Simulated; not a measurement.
All numbers below come from DFT PBE, scalar-relativistic, plane waves, PAW. Settings: cutoff 420 eV, Γ-centred meshes spaced at most about 0.3 Å⁻¹, and about 0.25 Å⁻¹ or finer for metals (2π included), Gaussian smearing. Spin is collinear in cells that carry moments; the others ran without spin or lost their moments.

All energies are static (0 K, no zero-point motion).

Question: Which of these relaxed structures of SiIr₃Ru is the lowest in energy?
A. (no moments) Space group P-6m2 (No. 187), hexagonal, a = 4.036 Å, c = 5.501 Å. Si is surrounded by 3 Ir at 2.33 Å and 6 Ir at 2.76 Å; Ru has 8 Ir at 2.66–2.75 Å; Ir on a site of symmetry 3m has 1 Ir at 2.56 Å, 3 Ru at 2.66 Å, 3 Si at 2.76 Å, 3 Ir at 2.76 Å and 1 Ir at 2.94 Å; around Ir on a site of symmetry -6m2 lie 3 Si at 2.33 Å, 2 Ru at 2.75 Å and 6 Ir at 2.76 Å.
B. (parallel moments up to 2.7 μB) Space group Pm-3m (No. 221), cubic, a = 4.402 Å. Around Si lie 6 Ir at 2.20 Å; Ru has 12 Ir at 3.11 Å; Ir is surrounded by 2 Si at 2.20 Å, 4 Ru at 3.11 Å and 8 Ir at 3.11 Å.

Answer: A. The other, B, lies 0.92 eV/atom higher. Forms: A P-6m2; B antiperovskite type, Pm-3m. Counting Ir or Ru atoms around Si (for each partner element, those within 1.25 times its shortest distance or 1.15 times the sum of covalent radii, where it is the nearest in units of that sum or under 1.3; a plus sign parts groups by distance over the sum of covalent radii): A has Si 3+6; B has Si 6. Both come from invented guesses. The lowest form computed isn't among them: it has space group P4mm (No. 99), 16.7 Å³/atom and lies 14 meV/atom below the best shown. Even the lowest of the cells shown lies +0.14 eV/atom against the elements.

These runs have no spin–orbit coupling, which can matter for Ir. Another magnetic order may lie lower. Cells relaxed within their symmetry can be saddle points. Some candidate types were left out of the draw beforehand, so a known form may be missing.
